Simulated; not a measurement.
Method: DFT PBE, scalar-relativistic, plane waves, PAW. Settings: cutoff 420 eV, Γ-centred meshes spaced at most about 0.3 Å⁻¹, and about 0.25 Å⁻¹ or finer for metals (2π included), Gaussian smearing. No spin polarisation.

Each guess is relaxed in cell and atoms at zero pressure, on a coarse mesh first where it starts far from rest and then on a converged one. The steps can't lower the symmetry of the start, but it can rise. Energies are static (0 K, no zero-point motion).

Two unrelaxed guesses for PC₅:

Guess 1.

```yaml
crystal:
  lattice:
    - [5.18976, 0.00000, 0.00000]
    - [-2.59488, 4.49446, 0.00000]
    - [0.00000, 0.00000, 4.80758]
  atoms:
    - { symbol: P, position: [0.00000, 0.00000, 0.50000] }
    - { symbol: C, position: [0.00000, 0.67142, 0.00000] }
    - { symbol: C, position: [0.67142, 0.00000, 0.00000] }
    - { symbol: C, position: [0.32858, 0.32858, 0.00000] }
    - { symbol: C, position: [0.66667, 0.33333, 0.50000] }
    - { symbol: C, position: [0.33333, 0.66667, 0.50000] }
```

Guess 2.

```yaml
crystal:
  lattice:
    - [4.86953, 0.00000, 0.00000]
    - [-2.43477, 4.21714, 0.00000]
    - [0.00000, 0.00000, 3.76695]
  atoms:
    - { symbol: P, position: [0.00000, 0.00000, 0.00000] }
    - { symbol: C, position: [0.66667, 0.33333, 0.00000] }
    - { symbol: C, position: [0.50000, 0.00000, 0.50000] }
    - { symbol: C, position: [0.50000, 0.50000, 0.50000] }
    - { symbol: C, position: [0.00000, 0.50000, 0.50000] }
    - { symbol: C, position: [0.33333, 0.66667, 0.00000] }
```

Question: Which guess leads to the lower structure, and by how much?

Answer: Guess 2 ends lower, by 60 meV/atom. Guess 1: P-62m at 18.7 Å³/atom → P-62m at 16.1 Å³/atom; Guess 2: P6/mmm at 12.9 Å³/atom → P6/mmm at 7.6 Å³/atom. Counting C atoms around P (those within 1.25 times the shortest such distance or 1.15 times the sum of covalent radii, 1.27 where that leaves under three; the shortest distance is added where it exceeds 1.18 times the sum of covalent radii), the end of guess 1 has P 6 and the end of guess 2 has P 18 from 2.6 Å. The end of guess 1 holds C–C units of three or more atoms (shortest 1.40 Å); the end of guess 2 holds P–P chains (shortest 2.39 Å). End of guess 1. Conventional cell: a = 3.614 Å, c = 8.521 Å. P has 6 C at 2.09 Å; around C on a site of symmetry m2m lie 2 C at 1.40 Å; C on a site of symmetry -6 is surrounded by 3 C at 2.09 Å and 3 P at 2.09 Å. End of guess 2. Conventional cell: a = 4.690 Å, c = 2.388 Å. Around P lie 2 P at 2.39 Å and 18 C at 2.63–2.71 Å; around C on a site of symmetry -6m2 lie 6 C at 1.81 Å, 2 C at 2.39 Å, 3 P at 2.71 Å and 3 C at 2.71 Å; around C on a site of symmetry mmm lie 4 C at 1.81 Å, 6 C at 2.35–2.39 Å and 4 P at 2.63 Å.

Ends held by symmetry can be saddle points. Neither end is the lowest form computed: that has space group P-31m (No. 162) and lies 2.73 eV/atom below the better end. Even the lowest of the cells shown lies +3.08 eV/atom against the elements. Weakly bound directions are ill-defined at this level, which has no dispersion term (P-62m), and this can change margins and order among such cells. In P6/mmm, P-62m an odd number of electrons in the primitive cell allows no gap without spin; a larger cell or a magnetic state could open one. Some candidate types were left out of the draw beforehand, so a known form may be missing.
